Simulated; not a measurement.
Geometry optimisation: input, command and trajectory.

```yaml
crystal:
  lattice:
    - [4.3832237474, 0.0, 0.0]
    - [0.0, 4.3832237474, 0.0]
    - [0.0, 0.0, 4.3832237474]
  atoms:
    - { symbol: Ti, position: [0.5, 0.0, 0.0] }
    - { symbol: Ti, position: [0.0, 0.5, 0.0] }
    - { symbol: Ti, position: [0.0, 0.0, 0.5] }
    - { symbol: Al, position: [0.0, 0.0, 0.0] }
    - { symbol: "N", position: [0.0, 0.5, 0.5] }
    - { symbol: "N", position: [0.5, 0.0, 0.5] }
    - { symbol: "N", position: [0.5, 0.5, 0.0] }
basis:
  ecutwfc: 420
kpoints:
  mp_grid: { grid: [4, 4, 4] }
hamiltonian:
  xc: pbe
scf:
  occupations: { method: gaussian, width: 0.1 }
  lower_state_search: "off"
output:
  forces: true
  stress: true
  eigenvalues: true
relax:
  adjacent_minimum: "off"
  f_tol: 0.04
  max_steps: 70
  cell: { stress_tol: 0.4 }
```

```bash
dft run input.yaml --threads 1 --pin off --max-ram 2560MiB --backend cpu --events-out ev --progress --plain --runs-dir out
```

Theory: DFT PBE, scalar-relativistic, plane waves, PAW.

Of 6 frames 6 are shown, positions in Å and forces in eV/Å; the SCF threshold varies from step to step. Steps run on the plane waves of an earlier cell, with a Pulay correction in the pressure. The basis is chosen afresh for the last frame, the zero of the energies, and at times for earlier ones too; energy and pressure step there, also at an unchanged geometry. Here that happened at step 4 (-3 meV/atom, 0.3 GPa); the frames before carry an error of that size.

```xyz
7
Lattice="4.3832 0.0000 0.0000 0.0000 4.3832 0.0000 0.0000 0.0000 4.3832" Properties=species:S:1:pos:R:3:forces:R:3 pbc="T T T" step=1 free_energy_over_end_meV_per_atom=47.26 pressure_GPa=14.69
Ti    2.1916    0.0000    0.0000    0.0000    0.0000    0.0000
Ti    0.0000    2.1916    0.0000    0.0000    0.0000    0.0000
Ti    0.0000    0.0000    2.1916    0.0000    0.0000    0.0000
Al    0.0000    0.0000    0.0000    0.0000    0.0000    0.0000
N     0.0000    2.1916    2.1916    0.0000    0.0000    0.0000
N     2.1916    0.0000    2.1916    0.0000    0.0000    0.0000
N     2.1916    2.1916    0.0000    0.0000    0.0000    0.0000
7
Lattice="4.4730 0.0000 0.0000 0.0000 4.4730 0.0000 0.0000 0.0000 4.4730" Properties=species:S:1:pos:R:3:forces:R:3 pbc="T T T" step=2 free_energy_over_end_meV_per_atom=6.41 pressure_GPa=3.81
Ti    2.2365    0.0000    0.0000    0.0000    0.0000    0.0000
Ti    0.0000    2.2365    0.0000    0.0000    0.0000    0.0000
Ti    0.0000    0.0000    2.2365    0.0000    0.0000    0.0000
Al    0.0000    0.0000    0.0000    0.0000    0.0000    0.0000
N     0.0000    2.2365    2.2365    0.0000    0.0000    0.0000
N     2.2365    0.0000    2.2365    0.0000    0.0000    0.0000
N     2.2365    2.2365    0.0000    0.0000    0.0000    0.0000
7
Lattice="4.5062 0.0000 0.0000 0.0000 4.5062 0.0000 0.0000 0.0000 4.5062" Properties=species:S:1:pos:R:3:forces:R:3 pbc="T T T" step=3 free_energy_over_end_meV_per_atom=3.25 pressure_GPa=0.39
Ti    2.2531    0.0000    0.0000    0.0000    0.0000    0.0000
Ti    0.0000    2.2531    0.0000    0.0000    0.0000    0.0000
Ti    0.0000    0.0000    2.2531    0.0000    0.0000    0.0000
Al    0.0000    0.0000    0.0000    0.0000    0.0000    0.0000
N     0.0000    2.2531    2.2531    0.0000    0.0000    0.0000
N     2.2531    0.0000    2.2531    0.0000    0.0000    0.0000
N     2.2531    2.2531    0.0000    0.0000    0.0000    0.0000
7
Lattice="4.5062 0.0000 0.0000 0.0000 4.5062 0.0000 0.0000 0.0000 4.5062" Properties=species:S:1:pos:R:3:forces:R:3 pbc="T T T" step=4 free_energy_over_end_meV_per_atom=0.20 pressure_GPa=0.73
Ti    2.2531    0.0000    0.0000    0.0000    0.0000    0.0000
Ti    0.0000    2.2531    0.0000    0.0000    0.0000    0.0000
Ti    0.0000    0.0000    2.2531    0.0000    0.0000    0.0000
Al    0.0000    0.0000    0.0000    0.0000    0.0000    0.0000
N     0.0000    2.2531    2.2531    0.0000    0.0000    0.0000
N     2.2531    0.0000    2.2531    0.0000    0.0000    0.0000
N     2.2531    2.2531    0.0000    0.0000    0.0000    0.0000
7
Lattice="4.5135 0.0000 0.0000 0.0000 4.5135 0.0000 0.0000 0.0000 4.5135" Properties=species:S:1:pos:R:3:forces:R:3 pbc="T T T" step=5 free_energy_over_end_meV_per_atom=0.17 pressure_GPa=0.05
Ti    2.2567    0.0000    0.0000    0.0000    0.0000    0.0000
Ti    0.0000    2.2567    0.0000    0.0000    0.0000    0.0000
Ti    0.0000    0.0000    2.2567    0.0000    0.0000    0.0000
Al    0.0000    0.0000    0.0000    0.0000    0.0000    0.0000
N     0.0000    2.2567    2.2567    0.0000    0.0000    0.0000
N     2.2567    0.0000    2.2567    0.0000    0.0000    0.0000
N     2.2567    2.2567    0.0000    0.0000    0.0000    0.0000
7
Lattice="4.5135 0.0000 0.0000 0.0000 4.5135 0.0000 0.0000 0.0000 4.5135" Properties=species:S:1:pos:R:3:forces:R:3 pbc="T T T" step=6 free_energy_over_end_meV_per_atom=0.00 pressure_GPa=0.05
Ti    2.2567    0.0000    0.0000    0.0000    0.0000    0.0000
Ti    0.0000    2.2567    0.0000    0.0000    0.0000    0.0000
Ti    0.0000    0.0000    2.2567    0.0000    0.0000    0.0000
Al    0.0000    0.0000    0.0000    0.0000    0.0000    0.0000
N     0.0000    2.2567    2.2567    0.0000    0.0000    0.0000
N     2.2567    0.0000    2.2567    0.0000    0.0000    0.0000
N     2.2567    2.2567    0.0000    0.0000    0.0000    0.0000
```

The start puts this composition into another compound's structure type, which needn't suit it. At the end the space group is Pm-3m (tolerance 0.05 Å).

It took 22 s on 1 thread of Intel(R) Xeon(R) Platinum 8259CL CPU @ 2.50GHz (Skylake/Cascade Lake), on a shared host, peak memory 0.41 GiB.

The k mesh is coarse.